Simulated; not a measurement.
BeBr2, CdCl2 type, relaxed with r2SCAN+rVV10: the symmetry is R-3m (No. 166, trigonal); conventional cell a = 3.486 Å, c = 18.339 Å, 21.44 Å³ an atom. Around Be lie 6 Br at 2.43 Å; around Br lie 3 Be at 2.43 Å. One-shot G0W0@PBE on a 4×4×4 mesh (contour deformation, no spin-orbit coupling), from a PBE gap of 4.078 eV over the mesh points (the G0W0 gap is indirect on the mesh); the number N of bands summed and the screening cutoff rise together. Spin-unpolarised throughout. Whether this structure exists isn't addressed.

```csv
N,cutoff (eV),1000/N,G0W0 gap (eV)
112,80,8.929,5.584
249,140,4.016,5.767
```

Lay a straight line in 1000/N through these rows.
The slope is -0.0372 eV per unit of 1000/N and the intercept 5.917 eV.

Predict the gap at N = 452 (210 eV).
5.917 + (-0.0372) × 2.212 = 5.835 eV; the run gives 5.852 eV, +0.017 eV from the line.

With that run's result added, what limit do the last two rows suggest?
Their slope is (5.852 − 5.767)/(2.212 − 4.016) = -0.0471, which meets 1/N = 0 at 5.96 eV, against 5.917 eV from the first line. The slope steepens, so 1/N isn't yet asymptotic and the true limit probably lies higher still; the k mesh isn't extrapolated.

The runs are scalar-relativistic, without spin-orbit coupling.

Run times: 3 timed runs behind this (inputs of 3 atoms) took 27 s to 5.5 min of wall time each, on 2 threads of Arm Neoverse V1. Launch command: `dft run input.yaml --threads 2 --pin off --max-ram 3686MiB --backend cpu --events-out ev --progress --plain --runs-dir out`. The hosts were shared, so the times are rough. The program was a development build.
